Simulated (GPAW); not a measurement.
Crystal: Si.

```
Si
1.0
     4.12095    0.00000    0.00000
    -2.06047    3.56885    0.00000
     0.00000    0.00000    2.65479
Si
2
Direct
  0.33333 0.66667 0.50000
  0.66666 0.33334 0.50000
```

The cell was built by a generator and needn't be a form met in nature.

* Program: GPAW 26.7.0
* Task: relaxation of cell and atoms
* Functional: PBEsol
* Potentials or basis: PAW data sets generated in the run's folder for this functional
* Cutoff: 600 eV
* Basis: pw
* k mesh: 8 × 8 × 10
* Occupations: fermi-dirac, width 0.05 eV
* Spin: no spin polarisation

At the start: pressure -1.6 GPa; volume 19.52 Å³/atom.

Question: How do energy, volume and symmetry change on relaxing?

Answer: Over 3 steps the energy falls by 2.1 meV/atom and the volume is 19.14 Å³/atom (-2.0 %); space group P6/mmm (No. 191, to 0.05 Å).

Step by step:
```
step  energy change (eV)  largest force (eV/Å)  pressure (GPa)  volume (Å³)
   1              0.0000                0.0000           -1.62        39.04
   2             -0.0016                0.0000           -1.28        38.88
   3             -0.0042                0.0000            0.04        38.27
```

Final structure:
```cif
data_structure
_symmetry_space_group_name_H-M 'P 1'
_symmetry_Int_Tables_number 1
_cell_length_a 4.1000
_cell_length_b 4.1000
_cell_length_c 2.6291
_cell_angle_alpha 90.000
_cell_angle_beta 90.000
_cell_angle_gamma 120.000
_cell_volume 38.27
loop_
_atom_site_label
_atom_site_type_symbol
_atom_site_fract_x
_atom_site_fract_y
_atom_site_fract_z
_atom_site_occupancy
Si1 Si 0.33333 0.66667 0.50000 1
Si2 Si 0.66666 0.33334 0.50000 1
```

Caveat: the real-space grid changes only in steps as the cell moves.

Timing: the PBEsol cell relaxation behind this (2 atoms in its input) took 39 s of wall time on one thread of Intel Xeon 6975P-C (Granite Rapids). The host was shared with other jobs.
